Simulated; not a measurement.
The calculation used an electronic-structure code, DFT PBE, scalar-relativistic, plane waves, PAW. All cells share a 420 eV cutoff and Γ-centred k meshes spaced at most about 0.3 Å⁻¹ (about 0.25 or finer for metals, 2π included). No spin polarisation.

These are static total energies at zero pressure.

Question: Which of these relaxed structures of Zr4GeIr2 is the lowest in energy?
A.

Space group P4/mmm (No. 123). a = 4.465 Å, b = 4.465 Å, c = 7.104 Å, α = 90.00°, β = 90.00°, γ = 90.00°
| atom | site | symmetry | x | y | z |
| --- | --- | --- | --- | --- | --- |
| Zr | 4i | 2mm. | 0.0000 | 0.5000 | 0.2641 |
| Ge | 1c | 4/mmm | 0.5000 | 0.5000 | 0.0000 |
| Ir | 1a | 4/mmm | 0.0000 | 0.0000 | 0.0000 |
| Ir | 1d | 4/mmm | 0.5000 | 0.5000 | 0.5000 |

B.

Space group P-3m1 (No. 164). a = 3.735 Å, b = 3.735 Å, c = 12.613 Å, α = 90.00°, β = 90.00°, γ = 120.00°
```json
{"atom": "Zr", "site": "2d", "symmetry": "3m.", "x": "0.6667", "y": "0.3333", "z": "0.3716"}
{"atom": "Zr", "site": "2d", "symmetry": "3m.", "x": "0.3333", "y": "0.6667", "z": "0.8901"}
{"atom": "Ge", "site": "1b", "symmetry": "-3m.", "x": "0.0000", "y": "0.0000", "z": "0.5000"}
{"atom": "Ir", "site": "2c", "symmetry": "3m.", "x": "0.0000", "y": "0.0000", "z": "0.2301"}
```

C.

Space group P4/mmm (No. 123). a = 6.938 Å, b = 6.938 Å, c = 3.010 Å, α = 90.00°, β = 90.00°, γ = 90.00°
```
atom  site  symmetry       x       y       z
  Zr    4j      m.2m  0.7339  0.7339  0.0000
  Ge    1a     4/mmm  0.0000  0.0000  0.0000
  Ir    2e      mmm. 0.0000  0.5000  0.5000
```

Answer: A. The next of these, B, lies 87 meV/atom higher. Counting Ir or Zr atoms around Ge (for each partner element, those within 1.25 times its shortest distance or 1.15 times the sum of covalent radii, where it is the nearest in units of that sum or under 1.3; a plus sign parts groups by distance over the sum of covalent radii): A has Ge 8+6; B has Ge 6; C has Ge 4. All come from invented guesses.

Spin–orbit coupling, which can matter for Ir, is left out. Cells relaxed within their symmetry can be saddle points. Some types were kept out of the candidates beforehand, so the set may lack a known form.
